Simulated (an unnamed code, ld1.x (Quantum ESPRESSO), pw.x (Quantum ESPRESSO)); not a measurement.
## Equation-of-state test of one PAW potential (K)

```json
{"Element": "potassium", "Generator": "ld1.x (Quantum ESPRESSO) 7.5", "Type": "PAW", "Functional": "PBE", "Relativity": "scalar-relativistic", "Frozen core": "[Ne]", "Valence charge": "9", "Reference configuration": "3s2 3p6 4s1 4p0", "Partial waves": "3s (bound): rcut 1.90, rcutus 2.00 bohr; 4s (bound): rcut 1.90, rcutus 2.00 bohr; 3p (bound): rcut 2.45, rcutus 2.60 bohr; 4p (bound, empty): rcut 2.45, rcutus 2.60 bohr; 3d channel at 0.35 Ry: rcut 2.35, rcutus 2.70 bohr; 3d channel at 1.95 Ry: rcut 2.35, rcutus 2.70 bohr; 4f channel at 0.35 Ry: rcut 2.55, rcutus 2.95 bohr; 4f channel at 1.05 Ry: rcut 2.55, rcutus 2.95 bohr", "Local potential": "all-electron potential smoothed inside 2.35 bohr (lloc = -1)", "Core correction": "none", "Augmentation charge": "BESSEL, radius 1.85 bohr"}
```

Crystal test: diamond K in pw.x 7.5, no spin, 8³ k-points, Fermi–Dirac smearing 0.01 Ry, cutoffs 40/320 Ry. The reference is all-electron LAPW (unnamed code) with the same functional, mesh and smearing; V0 and B0 come from Birch–Murnaghan fits to the pressures at five volumes. Errors are pseudo minus all-electron; Δ is the rms difference of the E(V) curves that follow from these fits, minima aligned, over ±6 % about the mean V0. Mesh and smearing are coarse, so the numbers serve the comparison and aren't converged zero-temperature values; the lattice is a test structure that the element need not adopt.

All-electron: a0 = 9.641 Å (V0 = 112.02 Å³/atom), B0 = 1.2 GPa.

**Question.** How far does the potential miss the all-electron equation of state?

**Answer.** mean pressure error (GPa): +0.00; a0 (Å): 9.649; a0 error (%): +0.08; B0 error (%): -1.7; Δ (meV/atom): 0.1. Atomic configuration tests: test run stopped at test 4 of 5 (negative rho).

| V (Å³/atom) | P all-electron (GPa) | P pseudo (GPa) |
| --- | --- | --- |
| 106.732 | 0.06 | 0.07 |
| 109.540 | 0.03 | 0.03 |
| 112.349 | -0.00 | -0.00 |
| 115.158 | -0.03 | -0.03 |
| 117.966 | -0.06 | -0.05 |

**Question.** At the middle volume, how do free energy and pressure move when the wave cutoff is lowered (ecutrho held at 320 Ry)?

**Answer.**

| cutoff (Ry) | shift of F (meV/atom) | shift of P (GPa) |
| --- | --- | --- |
| 18 | +30.6 | -0.17 |
| 24 | +4.7 | -0.01 |
| 32 | +0.8 | -0.01 |

The run at the middle volume (29 k-points, 10 iterations) took about 3.1 min on one core of a shared host (Neoverse-V1, 32 threads, 247 GiB, load 20).
